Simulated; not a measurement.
Runs of the program on NbW. It takes space group Fm-3m (No. 225, cubic). Conventional cell: a = 5.359 Å, b = 5.359 Å, c = 5.359 Å, α = 90.00°, β = 90.00°, γ = 90.00°. Nb (site symmetry m-3m) is surrounded by 6 W at 2.68 Å. W (site symmetry m-3m) is surrounded by 6 Nb at 2.68 Å. The cell was built by a generator and needn't be a form met in nature.

```tsv
level	cutoff (eV)	gap on the mesh (eV)	pressure (GPa)
LDA	420	none	(a)
PBE0	420	none	-5.0
HSE06	420	none	-5.1
RPBE	420	none	2.0
revPBE	420	none	(b)
r2SCAN	500	none	-3.1
r2SCAN0	500	none	-6.1
PBEsol	420	none	(c)
```

Alike in all rows: task projected density of states; potentials or basis built-in PAW; no spin polarisation; cell as given; k mesh 5 × 5 × 5; smearing fermi-dirac 0.05 eV; the mesh is coarse, so values aren't converged.

Q: Estimate the missing entries.

A: (a) -10.6; (b) 1.2; (c) -6.8.

Caveats: all runs use coarse meshes; the PAW data sets come from PBE, with cores solved anew for the run's functional, which leaves a small shift of forces and pressure; the thresholds are loose for stress (some runs).

A k mesh can miss the band edges, and the runs leave out spin-orbit coupling on Nb, W.

A gap of «none» marks a metal or a gap under the smearing width.

Timing: 8 timed runs behind this (inputs of 2 atoms) took 1.5 to 39 s of wall time each (median 2.6 s), on 2 threads of Intel Xeon Platinum 8259CL (Skylake/Cascade Lake). Launch command: `dft run input.yaml --threads 2 --pin off --max-ram 5632MiB --backend cpu --events-out ev --progress --plain --runs-dir out`. The hosts were shared with other jobs. The program was a development build.
